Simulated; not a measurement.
Theory: DFT PBE, scalar-relativistic, plane waves, PAW. All cells share a 420 eV cutoff and Γ-centred k meshes spaced about 0.3 Å⁻¹ or finer (0.25 for metals, 2π included). No spin polarisation.

All energies are static (0 K, no zero-point motion).

Two relaxed structures of Ge₅W₂:

A. Space group I4/mmm (No. 139), tetragonal, a = 3.299 Å, c = 21.470 Å. Ge on a site of symmetry 4mm has 5 W at 2.67–2.79 Å, 5 Ge at 2.75–2.76 Å and 4 Ge at 3.30 Å; Ge on a site of symmetry 4/mmm has 8 Ge at 3.00 Å, 4 Ge at 3.30 Å and 2 W at 3.32 Å; around Ge on a second site of symmetry 4mm lie 4 W at 2.74 Å, 1 Ge at 2.75 Å, 4 Ge at 3.00 Å and 4 Ge at 3.30 Å; W is surrounded by 9 Ge at 2.67–2.79 Å, 4 W at 3.30 Å and 1 Ge at 3.32 Å.

B. Space group I4/mmm (No. 139), tetragonal, a = 3.321 Å, c = 21.958 Å. Around Ge on a site of symmetry 4mm lie 4 W at 2.64 Å, 1 W at 2.87 Å, 4 Ge at 2.87 Å and 5 Ge at 3.32–3.45 Å; Ge on a site of symmetry 4/mmm has 8 Ge at 2.96 Å and 6 Ge at 3.32–3.45 Å; around Ge on a second site of symmetry 4mm lie 1 W at 2.87 Å, 8 Ge at 2.87–2.96 Å, 4 Ge at 3.32 Å and 1 Ge at 3.59 Å; W has 4 Ge at 2.64 Å, 2 Ge at 2.87 Å, 4 W at 2.87 Å and 4 W at 3.32 Å.

Task: Which arrangement of the elements on these sites is preferred, and by what margin?

Result: A is lower, by 9 meV/atom. The two share one framework of sites and differ in which element sits where. A has space group I4/mmm (No. 139), 16.7 Å³/atom and no gap on its mesh; B has space group I4/mmm (No. 139), 17.3 Å³/atom and no gap. Counting Ge atoms around W (those within 1.25 times the shortest such distance or 1.15 times the sum of covalent radii, 1.27 where that leaves under three; a plus sign parts nearer from farther groups), A has W 9+1 and B has W 6. The denser one is the lower, and pressure would at first widen the difference. Even the lower one lies +0.27 eV/atom against the reference forms of the elements (uncorrected), so neither is stable at this level. Both come from trial cells of a structure search.

For metals, differences of a few meV/atom aren't resolved. These runs have no spin–orbit coupling, which can matter for W. Cells relaxed within their symmetry can be saddle points.

Of two of the runs behind this (PBE cell relaxation; inputs of 7 atoms), the shorter took 8.1 min of wall time and the longer 8.4 min, on one thread of Arm Neoverse V2. Launch command: `dft run input.yaml --threads 1 --pin off --max-ram 2560MiB --backend cpu --events-out ev --progress --plain --runs-dir out`. The hosts were shared, and the program was a development build.
